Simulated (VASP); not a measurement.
**A VASP 6.6.1 single-point calculation on GeSe**

INCAR

```
LWAVE = .FALSE.
NELM = 120
ENCUT = 520
LCHARG = .FALSE.
NBANDS = 17
NSW = 0
GGA = AM
LASPH = .TRUE.
SIGMA = 0.1
IBRION = -1
ISIF = 2
PREC = Normal
EDIFF = 1E-7
LREAL = .FALSE.
ISMEAR = -5
```

KPOINTS

```
KPOINTS created by Atomic Simulation Environment
0
Gamma
8 8 8
0 0 0
```

POSCAR

```
Ge Se
 1.0000000000000000
     0.0000000000000000    2.8389994711000002    2.8389994711000002
     2.8389994711000002    0.0000000000000000    2.8389994711000002
     2.8389994711000002    2.8389994711000002    0.0000000000000000
 Ge  Se
   1   1
Cartesian
  0.0000000000000000  0.0000000000000000  0.0000000000000000
  2.8389994711000002  2.8389994711000002  2.8389994711000002
```

The recommended PBE PAW datasets give the neutral cell 20 valence electrons.

Command

```
mpirun -np 1 vasp_std
```

OSZICAR

```
N       E                     dE             d eps       ncg     rms          rms(c)
DAV:   1     0.113219234519E+03    0.11322E+03   -0.10448E+04  1139   0.238E+03
DAV:   2     0.567409723040E+01   -0.10755E+03   -0.10421E+03  1107   0.456E+02
DAV:   3    -0.841451433237E+01   -0.14089E+02   -0.14009E+02  1182   0.100E+02
DAV:   4    -0.878492269796E+01   -0.37041E+00   -0.37022E+00  1222   0.163E+01
DAV:   5    -0.878986463969E+01   -0.49419E-02   -0.49416E-02  1193   0.223E+00    0.288E+00
DAV:   6    -0.868860805182E+01    0.10126E+00   -0.27935E-01  1428   0.361E+00    0.177E+00
DAV:   7    -0.868874032147E+01   -0.13227E-03   -0.40866E-02  1134   0.983E-01    0.859E-01
DAV:   8    -0.868997655505E+01   -0.12362E-02   -0.48169E-03  1255   0.746E-01    0.722E-02
DAV:   9    -0.868996691137E+01    0.96437E-05   -0.56408E-04  1411   0.261E-01    0.387E-02
DAV:  10    -0.869000920402E+01   -0.42293E-04   -0.89332E-05  1165   0.586E-02    0.109E-02
DAV:  11    -0.869001136644E+01   -0.21624E-05   -0.14119E-05  1368   0.467E-02    0.237E-03
DAV:  12    -0.869001172942E+01   -0.36298E-06   -0.14403E-06  1280   0.128E-02    0.134E-03
DAV:  13    -0.869001172136E+01    0.80659E-08   -0.15175E-07  1045   0.489E-03
   1 F= -.86900117E+01 E0= -.86900117E+01  d E =0.000000E+00
```

From OUTCAR

```
k-points           NKPTS =     29   k-points in BZ     NKDIM =     29   number of bands    NBANDS=     17

   NELECT =      20.0000    total number of electrons

   dimension x,y,z NGX =    24 NGY =   24 NGZ =   24
   dimension x,y,z NGXF=    48 NGYF=   48 NGZF=   48

  energy-cutoff  :      520.00
  volume of cell :       45.76
      direct lattice vectors                 reciprocal lattice vectors
     0.000000000  2.838999471  2.838999471    -0.176118384  0.176118384  0.176118384
     2.838999471  0.000000000  2.838999471     0.176118384 -0.176118384  0.176118384
     2.838999471  2.838999471  0.000000000     0.176118384  0.176118384 -0.176118384

 k-points in reciprocal lattice and weights: KPOINTS created by Atomic Simulation Env
   0.00000000  0.00000000  0.00000000       0.002
   0.12500000  0.00000000  0.00000000       0.016
   0.25000000  0.00000000  0.00000000       0.016
   0.37500000  0.00000000  0.00000000       0.016
   0.50000000  0.00000000  0.00000000       0.008
   0.12500000  0.12500000  0.00000000       0.012
   0.25000000  0.12500000  0.00000000       0.047
   0.37500000  0.12500000  0.00000000       0.047
   ...

 E-fermi :   4.8815

 k-point     1 :       0.0000    0.0000    0.0000
  band No.  band energies     occupation
      1     -20.3341      2.00000
      2     -20.3341      2.00000
      3     -20.3333      2.00000
      4     -20.3333      2.00000
      5     -20.3333      2.00000
      6      -9.8421      2.00000
      7      -0.8041      2.00000
      8       2.5891      2.00000
      9       2.5891      2.00000
     10       2.5891      2.00000
     11       8.7828      0.00000
     12       8.7828      0.00000
     13       8.7828      0.00000
     14      10.8212      0.00000
     15      10.8212      0.00000
     16      10.8212      0.00000
     17      13.1552      0.00000

 k-point     2 :       0.1250    0.0000    0.0000
  band No.  band energies     occupation
      1     -20.3344      2.00000
      2     -20.3344      2.00000
      3     -20.3332      2.00000
      4     -20.3327      2.00000
      5     -20.3327      2.00000
      6      -9.6950      2.00000
      7      -1.4673      2.00000
      8       2.5993      2.00000
      9       2.5993      2.00000
     10       3.0078      2.00000
     11       8.0282      0.00000
     12       8.0282      0.00000
     13       8.0405      0.00000
     14      10.8161      0.00000
     15      11.2260      0.00000
     16      11.2260      0.00000
     17      14.2804      0.00000

 k-point     3 :       0.2500    0.0000    0.0000
  band No.  band energies     occupation
      1     -20.3353      2.00000
      2     -20.3353      2.00000
      3     -20.3328      2.00000
      4     -20.3312      2.00000
      5     -20.3312      2.00000
      6      -9.2847      2.00000
      7      -2.7733      2.00000
      8       2.6525      2.00000
      9       2.6525      2.00000
     10       3.6717      2.00000
     11       6.7816      0.00000
     12       6.7952      0.00000
     13       6.7952      0.00000
     14      11.3070      0.00000
     15      12.3517      0.00000
     16      12.3517      0.00000
     17      16.6846      0.00000

 ...

  Total       -0.9818419     -0.9818419     -0.9818419      0.0000000     -0.0000000     -0.0000000
  in kB      -34.3736959    -34.3736959    -34.3736959      0.0000000     -0.0000000     -0.0000000
  external PRESSURE =     -34.3736959 kB  Pullay stress =       0.0000000 kB

 POSITION                                       TOTAL-FORCE (eV/Angst)
 -----------------------------------------------------------------------------------
      0.00000      0.00000      0.00000         0.000000     -0.000000     -0.000000
      2.83900      2.83900      2.83900        -0.000000      0.000000      0.000000
 -----------------------------------------------------------------------------------
    total drift:                                0.000000     -0.000000     -0.000000

  FREE ENERGIE OF THE ION-ELECTRON SYSTEM (eV)
  ---------------------------------------------------
  free  energy   TOTEN  =        -8.6900117214 eV

  energy  without entropy=       -8.6900117214  energy(sigma->0) =       -8.69001172
```

It converged. Results: gap between bands v and c on the k mesh 0.08 eV; least direct gap on the k mesh 0.08 eV; pressure -3.4 GPa. Band v is the last that the valence electrons fill when counted band by band, and c is the next.

On sound settings PBE gives a gap of 0.03 eV on its mesh and a pressure of -0.4 GPa for the intended cell.

The run took about 9.6 s on one core of a shared host (Intel Xeon Platinum 8488C) and held 0.15 GiB at most.
